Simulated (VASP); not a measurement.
# BaCeO3 (Pm-3m) in VASP: a series of runs

The runs below take BaCeO3 through single point, relaxation of cell and atoms, with PBEsol+U.

Program: VASP 6.6.1. These are calculated values, not measurements. Logs are shortened: lines on timing, memory, paths and dates and some standing lists are left out, and cuts for length are marked.

## 1. Starting point

Symmetry: Pm-3m, No. 221, cubic system. The conventional cell has a = 4.425 Å, b = 4.425 Å, c = 4.425 Å, α = 90.00°, β = 90.00°, γ = 90.00°. Ba (site symmetry m-3m) is surrounded by 12 O at 3.13 Å. Ce (site symmetry m-3m) has 6 O at 2.21 Å as nearest neighbours. Around O (site symmetry 4/mmm) lie 2 Ce at 2.21 Å.

The cell comes from a database or a generator and needn't be the stable form of this composition.

## 2. Single point, PBEsol+U

INCAR reads:

```
SYSTEM = BaCeO3
PREC = Accurate
ENCUT = 520
EDIFF = 1E-6
ISMEAR = 0
SIGMA = 0.02
LREAL = .FALSE.
LASPH = .TRUE.
NELM = 150
ALGO = Normal
ISIF = 2
LWAVE = .FALSE.
LCHARG = .TRUE.
LMAXMIX = 6
LDAU = .TRUE.
LDAUTYPE = 2
LDAUL = -1 3 -1
LDAUU = 0 4 0
LDAUJ = 0 0 0
LDAUPRINT = 1
GGA = PS
LELF = .TRUE.
LVHAR = .TRUE.
NBANDS = 28
```

KPOINTS reads:

```
regular mesh
0
G
  6 6 6
  0 0 0
```

POSCAR reads:

```
BaCeO3
1.0
    4.4247956212      0.0000000000      0.0000000000
    0.0000000000      4.4247956212      0.0000000000
    0.0000000000      0.0000000000      4.4247956212
Ba Ce O
1 1 3
Direct
    0.0000000000      0.0000000000      0.0000000000
    0.5000000000      0.5000000000      0.5000000000
    0.0000000000      0.5000000000      0.5000000000
    0.5000000000      0.5000000000      0.0000000000
    0.5000000000      0.0000000000      0.5000000000
```

Potentials or basis: VASP PAW PBE potentials, release 64 (Ba_sv, Ce, O).

Run with:

```sh
$ cat potpaw_PBE.64/Ba_sv/POTCAR potpaw_PBE.64/Ce/POTCAR potpaw_PBE.64/O/POTCAR > POTCAR
$ mpirun -np 1 vasp_std > vasp.out
```

OUTCAR:

```text
SYSTEM = BaCeO3
   PREC = Accurate
   ENCUT = 520
   EDIFF = 1E-6
   ISMEAR = 0
   LREAL = .FALSE.
   LASPH = .TRUE.
   NELM = 150
   ISIF = 2
   GGA = PS

 ion  position               nearest neighbor table
   1  0.000  0.000  0.000-   3 3.13   4 3.13   5 3.13   3 3.13   5 3.13   3 3.13   4 3.13   3 3.13
                             4 3.13   5 3.13   5 3.13   4 3.13   2 3.83   2 3.83   2 3.83   2 3.83
   2  0.500  0.500  0.500-   3 2.21   4 2.21   5 2.21   4 2.21   5 2.21   3 2.21   1 3.83   1 3.83
                             1 3.83   1 3.83   1 3.83   1 3.83   1 3.83   1 3.83
   3  0.000  0.500  0.500-   2 2.21   2 2.21   1 3.13   1 3.13   1 3.13   1 3.13
   4  0.500  0.500  0.000-   2 2.21   2 2.21   1 3.13   1 3.13   1 3.13   1 3.13
   5  0.500  0.000  0.500-   2 2.21   2 2.21   1 3.13   1 3.13   1 3.13   1 3.13

  LATTYP: Found a simple cubic cell.
 ALAT       =     4.4247956212

  Lattice vectors:

 A1 = (   4.4247956212,   0.0000000000,   0.0000000000)
 A2 = (   0.0000000000,   4.4247956212,   0.0000000000)
 A3 = (   0.0000000000,   0.0000000000,   4.4247956212)

Analysis of symmetry for initial positions (statically):
=====================================================================
 Subroutine PRICEL returns:
 Original cell was already a primitive cell.

 Routine SETGRP: Setting up the symmetry group for a
 simple cubic supercell.

 Subroutine GETGRP returns: Found 48 space group operations
 (whereof 48 operations were pure point group operations)
 out of a pool of 48 trial point group operations.

The static configuration has the point symmetry O_h .

Analysis of symmetry for dynamics (positions and initial velocities):
=====================================================================
 Subroutine PRICEL returns:
 Original cell was already a primitive cell.

 Routine SETGRP: Setting up the symmetry group for a
 simple cubic supercell.

 Subroutine GETGRP returns: Found 48 space group operations
 (whereof 48 operations were pure point group operations)
 out of a pool of 48 trial point group operations.

The dynamic configuration has the point symmetry O_h .

 Subroutine INISYM returns: Found 48 space group operations
 (whereof 48 operations are pure point group operations),
 and found     1 'primitive' translations

----------------------------------------------------------------------------------------

                                     Primitive cell

  volume of cell :      86.6323

  direct lattice vectors                    reciprocal lattice vectors
     4.424795621  0.000000000  0.000000000     0.225999139  0.000000000  0.000000000
     0.000000000  4.424795621  0.000000000     0.000000000  0.225999139  0.000000000
     0.000000000  0.000000000  4.424795621     0.000000000  0.000000000  0.225999139

  length of vectors
     4.424795621  4.424795621  4.424795621     0.225999139  0.225999139  0.225999139

  position of ions in fractional coordinates (direct lattice)
     0.000000000  0.000000000  0.000000000
     0.500000000  0.500000000  0.500000000
     0.000000000  0.500000000  0.500000000
[... 100 lines left out ...]
  Thomas-Fermi vector in A             =   2.398583
   LORBIT       =      0    0 simple, 1 ext, 2 COOP (PROOUT), +10 PAW based schemes
 LDA+U is selected, type is set to LDAUTYPE =  2
   angular momentum for each species LDAUL =    -1    3   -1
   U (eV)           for each species LDAUU =   0.0  4.0  0.0
   J (eV)           for each species LDAUJ =   0.0  0.0  0.0
   GGA     = PS    functional components
   LHFCALC =     F    Hartree Fock is set to
   AEXX    =    0.0000 exact exchange contribution
   IVDW    =     0    specifies the selected vdW correction
   LEPSILON=     F    determine dielectric tensor
   LRPA    =     F    only Hartree local field effects (RPA)
 non-spin polarized calculation
 Gauss-broadening in eV      SIGMA  =   0.02
  energy-cutoff  :      520.00
  volume of cell :       86.63
 maximum number of plane-waves:      2360
 NGX is ok and might be reduce to    36
   NGX = 17   NGY = 17   NGZ = 17

atom =   2  type =  2  l = 3

 onsite density matrix

spin component  1

  0.0840  0.0000  0.0433 -0.0000  0.0000 -0.0000  0.0000
  0.0000  0.0002  0.0000 -0.0000 -0.0000  0.0000 -0.0000
  0.0433  0.0000  0.0617 -0.0000  0.0000  0.0000 -0.0000
 -0.0000 -0.0000 -0.0000  0.1176 -0.0000  0.0000  0.0000
  0.0000 -0.0000  0.0000 -0.0000  0.0617 -0.0000 -0.0433
 -0.0000  0.0000  0.0000  0.0000 -0.0000  0.0281  0.0000
  0.0000 -0.0000 -0.0000  0.0000 -0.0433  0.0000  0.0840

spin component  2

  0.0840  0.0000  0.0433 -0.0000  0.0000 -0.0000  0.0000
  0.0000  0.0002  0.0000 -0.0000 -0.0000  0.0000 -0.0000
  0.0433  0.0000  0.0617 -0.0000  0.0000  0.0000 -0.0000
 -0.0000 -0.0000 -0.0000  0.1176 -0.0000  0.0000  0.0000
  0.0000 -0.0000  0.0000 -0.0000  0.0617 -0.0000 -0.0433
 -0.0000  0.0000  0.0000  0.0000 -0.0000  0.0281  0.0000
  0.0000 -0.0000 -0.0000  0.0000 -0.0433  0.0000  0.0840

 occupancies and eigenvectors

  o =  0.0002  v =  0.0000  1.0000  0.0000  0.0000  0.0000 -0.0000  0.0000  0.0000  0.0000  0.0000  0.0000  0.0000  0.0000  0.0000      0.0000  0.0000  0.0000  0.0000  0.0000  0.0000  0.0000  0.0000  0.0000  0.0000  0.0000  0.0000  0.0000  0.0000
  o =  0.0002  v =  0.0000  0.0000  0.0000  0.0000  0.0000  0.0000  0.0000  0.0000  1.0000  0.0000  0.0000  0.0000 -0.0000  0.0000      0.0000  0.0000  0.0000  0.0000  0.0000  0.0000  0.0000  0.0000  0.0000  0.0000  0.0000  0.0000  0.0000  0.0000
  o =  0.0281  v =  0.0000  0.0000  0.0000 -0.0000 -0.7906 -0.0004 -0.6124  0.0000  0.0000  0.0000  0.0000  0.0000  0.0000  0.0000      0.0000  0.0000  0.0000  0.0000  0.0000  0.0000  0.0000  0.0000  0.0000  0.0000  0.0000  0.0000  0.0000  0.0000
  o =  0.0281  v =  0.0000  0.0000  0.0000  0.0000  0.0000  0.0000  0.0000  0.0000  0.0000  0.0000 -0.0000 -0.7906 -0.0004 -0.6124      0.0000  0.0000  0.0000  0.0000  0.0000  0.0000  0.0000  0.0000  0.0000  0.0000  0.0000  0.0000  0.0000  0.0000
  o =  0.0281  v =  0.0000  0.0000 -0.0000  0.0000  0.0003 -1.0000  0.0002  0.0000  0.0000  0.0000  0.0000  0.0000  0.0000  0.0000      0.0000  0.0000  0.0000  0.0000  0.0000  0.0000  0.0000  0.0000  0.0000  0.0000  0.0000  0.0000  0.0000  0.0000
  o =  0.0281  v =  0.0000  0.0000  0.0000  0.0000  0.0000  0.0000  0.0000  0.0000  0.0000 -0.0000  0.0000  0.0003 -1.0000  0.0002      0.0000  0.0000  0.0000  0.0000  0.0000  0.0000  0.0000  0.0000  0.0000  0.0000  0.0000  0.0000  0.0000  0.0000
  o =  0.0281  v =  0.0000  0.0000  0.0000  0.0000  0.0000  0.0000  0.0000 -0.6124  0.0000  0.7906 -0.0000  0.0000 -0.0000  0.0000      0.0000  0.0000  0.0000  0.0000  0.0000  0.0000  0.0000  0.0000  0.0000  0.0000  0.0000  0.0000  0.0000  0.0000
  o =  0.0281  v = -0.6124  0.0000  0.7906 -0.0000  0.0000 -0.0000  0.0000  0.0000  0.0000  0.0000  0.0000  0.0000  0.0000  0.0000      0.0000  0.0000  0.0000  0.0000  0.0000  0.0000  0.0000  0.0000  0.0000  0.0000  0.0000  0.0000  0.0000  0.0000
  o =  0.1176  v =  0.0000  0.0000  0.0000  0.0000  0.0000  0.0000  0.0000  0.0000  0.0000  0.0000  1.0000  0.0044  0.0000 -0.0057      0.0000  0.0000  0.0000  0.0000  0.0000  0.0000  0.0000  0.0000  0.0000  0.0000  0.0000  0.0000  0.0000  0.0000
  o =  0.1176  v =  0.0000  0.0000  0.0000  1.0000  0.0044  0.0000 -0.0057  0.0000  0.0000  0.0000  0.0000  0.0000  0.0000  0.0000      0.0000  0.0000  0.0000  0.0000  0.0000  0.0000  0.0000  0.0000  0.0000  0.0000  0.0000  0.0000  0.0000  0.0000
  o =  0.1176  v =  0.0000 -0.0000 -0.0000 -0.0072  0.6124 -0.0000 -0.7905  0.0000  0.0000  0.0000  0.0000  0.0000  0.0000  0.0000      0.0000  0.0000  0.0000  0.0000  0.0000  0.0000  0.0000  0.0000  0.0000  0.0000  0.0000  0.0000  0.0000  0.0000
  o =  0.1176  v =  0.0000  0.0000  0.0000  0.0000  0.0000  0.0000  0.0000  0.0000 -0.0000 -0.0000 -0.0072  0.6124 -0.0000 -0.7905      0.0000  0.0000  0.0000  0.0000  0.0000  0.0000  0.0000  0.0000  0.0000  0.0000  0.0000  0.0000  0.0000  0.0000
  o =  0.1176  v = -0.7906  0.0000 -0.6124  0.0000 -0.0000  0.0000 -0.0000  0.0000  0.0000  0.0000  0.0000  0.0000  0.0000  0.0000      0.0000  0.0000  0.0000  0.0000  0.0000  0.0000  0.0000  0.0000  0.0000  0.0000  0.0000  0.0000  0.0000  0.0000
  o =  0.1176  v =  0.0000  0.0000  0.0000  0.0000  0.0000  0.0000  0.0000 -0.7906  0.0000 -0.6124  0.0000 -0.0000  0.0000 -0.0000      0.0000  0.0000  0.0000  0.0000  0.0000  0.0000  0.0000  0.0000  0.0000  0.0000  0.0000  0.0000  0.0000  0.0000

 number of electron      39.9999982 magnetization

 Free energy of the ion-electron system (eV)
  ---------------------------------------------------
  ext. energy  EPLUGINS =         0.00000000
  ---------------------------------------------------
  free energy    TOTEN  =       -38.37284262 eV

  energy without entropy =      -38.37284262  energy(sigma->0) =      -38.37284262

 E-fermi :   3.3571     XC(G=0): -10.4390

 val. band max:        3.2606415940   @ k =   0.0000   0.0000   0.0000
 cond. band min:       6.0644730851   @ k =   0.5000   0.5000   0.5000
 fundamental gap:      2.8038314910
 Fermi energy:         3.3571060362

 k-point     1 :       0.0000    0.0000    0.0000
  band No.  band energies     occupation
      1     -29.6137      2.00000
      2     -23.0510      2.00000
      3     -12.8536      2.00000
      4     -12.8536      2.00000
      5     -12.6714      2.00000
      6     -12.6714      2.00000
[... 609 lines left out ...]
     27       6.3831      0.00000
     28       8.5525      0.00000

------------------------ aborting loop because EDIFF is reached ----------------------------------------

  FORCE on cell =-STRESS in cart. coord.  units (eV):
  Direction    XX          YY          ZZ          XY          YZ          ZX
  --------------------------------------------------------------------------------------
  -------------------------------------------------------------------------------------
  Total        1.2356392      1.2356392      1.2356392     -0.0000000      0.0000000     -0.0000000
  in kB       22.8519159     22.8519159     22.8519159     -0.0000000      0.0000000     -0.0000000
  external PRESSURE =      22.8519159 kB  Pullay stress =       0.0000000 kB

 VOLUME and BASIS-vectors are now :
 -----------------------------------------------------------------------------
  energy-cutoff  :      520.00
  volume of cell :       86.63
      direct lattice vectors                 reciprocal lattice vectors
     4.424795621  0.000000000  0.000000000     0.225999139  0.000000000  0.000000000
     0.000000000  4.424795621  0.000000000     0.000000000  0.225999139  0.000000000
     0.000000000  0.000000000  4.424795621     0.000000000  0.000000000  0.225999139

 POSITION                                       TOTAL-FORCE (eV/Angst)
 -----------------------------------------------------------------------------------
      0.00000      0.00000      0.00000         0.000000      0.000000      0.000000
      2.21240      2.21240      2.21240         0.000000      0.000000      0.000000
      0.00000      2.21240      2.21240         0.000000      0.000000      0.000000
      2.21240      2.21240      0.00000         0.000000      0.000000      0.000000
      2.21240      0.00000      2.21240         0.000000      0.000000      0.000000
 -----------------------------------------------------------------------------------
    total drift:                                0.000000      0.000000      0.000000

  FREE ENERGIE OF THE ION-ELECTRON SYSTEM (eV)
  ---------------------------------------------------
  free  energy   TOTEN  =       -38.3728426179 eV

  energy  without entropy=      -38.3728426179  energy(sigma->0) =      -38.37284262
```

Wall time 64 s (1 thread of Intel Xeon Platinum 8559C (Emerald Rapids), shared host); peak memory 0.25 GiB.

Results:

```
Free energy            : -38.3728 eV
Pressure               : 2.3 GPa
Band gap on the k mesh : 2.80 eV, indirect (least direct gap 3.11 eV)
```

Eigenvalues of the final occupation matrices:
```
    site  spin  trace                         eigenvalues
site 2 f     1   0.44  0.00 0.03 0.03 0.03 0.12 0.12 0.12
site 2 f     2   0.44  0.00 0.03 0.03 0.03 0.12 0.12 0.12
```

Caveat: the PAW data sets were made with another functional, which shifts forces and pressure a little; spin-orbit coupling is left out, which moves the levels of the heavy elements.

[end of part 1 of 2]
